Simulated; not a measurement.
Equation of state of copper, bcc

The calculation used DFT, revPBE, plane waves (420 eV) with PAW, scalar-relativistic. (PAW data from PBE, frozen cores regenerated.)

The cell is scaled uniformly from the relaxed one, with fractional coordinates and shape fixed. Energies are extrapolated to zero smearing, pressures are those at the given smearing. Magnetic state: spin not included.

```csv
V (Å³/atom),E − E₀ (meV/atom),P (GPa)
10.844,89.7,22.28
11.337,36.2,12.97
11.830,8.1,5.68
12.323,0.0,-0.03
12.816,7.4,-4.49
13.309,27.0,-7.98
13.802,55.9,-10.69
```

Problem. Fit a third-order Birch-Murnaghan equation.

Solution. V₀ = 12.31 Å³/atom, B₀ = 126 GPa, B₀′ = 5.2.

Cost: 7 timed runs behind this (revPBE equation of state) needed 0.94 to 1.6 s of wall time each (median 1 s), on 2 threads (processor not recorded). The program was a development build.
